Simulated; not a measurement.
PbO-type GdP

The computed numbers are results of PBE, scalar-relativistic (collinear spin) in a plane-wave PAW code at 420 eV, 8×8×10 k-mesh, Gaussian smearing of 0.05 eV. The datasets are the program's generated set soft_2.

```xyz
4
Lattice="5.0333 0.0000 0.0000 0.0000 5.0333 0.0000 0.0000 0.0000 3.4912" Properties=species:S:1:pos:R:3 pbc="T T T"
Gd    2.5166    0.0000    1.2686
Gd    0.0000    2.5166    2.2227
P     0.0000    0.0000    0.0000
P     2.5166    2.5166    0.0000
```

This is a trial structure: such lanthanide and actinide compounds mostly take the rock-salt structure.

Magnetic state: ferromagnetic, site spin moments Gd 6.91; P -0.06 μB.

The run above is the reference. The same cell was run again with other input settings; several of them aren't fit for production, so the rows show the settings' effect and aren't properties of the material.

| keys changed | outcome | ΔE (meV/atom) | P (GPa) | gap on the mesh (eV) | cell moment (μB) | largest force component (eV/Å) | SCF iterations | rough core-seconds | new warnings |
| --- | --- | --- | --- | --- | --- | --- | --- | --- | --- |
| none (reference) | converged | 0.0 | 0.0 | metal | 14.02 | 0.002 | – | – | – |
| scf.convergence.dr2_threshold: 1e-09 | converged | 0.0 | 0.0 | metal | 14.02 | 0.002 | 11 | 50 | stress scf threshold loose |

ΔE is the energy with the smearing extrapolated to zero. It is left out where the change alters the Hamiltonian or the spin treatment. The varied runs start from atomic densities (corrected by the program's trained start where that serves), with the default search for lower states unless a row changes it, while the reference went on from a saved state, so a magnet may end in another state whatever the setting.

(1) What happens with these changes: scf.occupations.width: 0.05 → null; scf.occupations.method: "gaussian" → "tetrahedron"; kpoints.mp_grid.shift: [0.5, 0.5, 0.5]; kpoints.mp_grid.grid: [8, 8, 10] → [5, 5, 7]?

Answer:

(1) outcome converged, ΔE (meV/atom) 2.1, P (GPa) 0.0, gap on the mesh (eV) metal, cell moment (μB) 14.00, largest force component (eV/Å) 0.035, SCF iterations 19, rough core-seconds 21, new warnings band table not solved further; tetrahedron derivatives may miss energy slope.

1 further run (cut off, refused for memory, with changed atoms or starts, or in doubt) is left out.

Of the reference: Exchange splits the half-filled 4f shell away from the Fermi level; the metal comes from a small overlap of other bands, which can be the functional's gap error. These numbers lack spin–orbit coupling. The run wasn't fully tested for a lower electronic state. Site moments are of spin, integrated over atomic spheres. The moments were started parallel, and the real magnetic order may be another.

Hardware used for the timed runs behind this: 2 threads of Arm Neoverse V2. The hosts were shared, and the program was a development build.
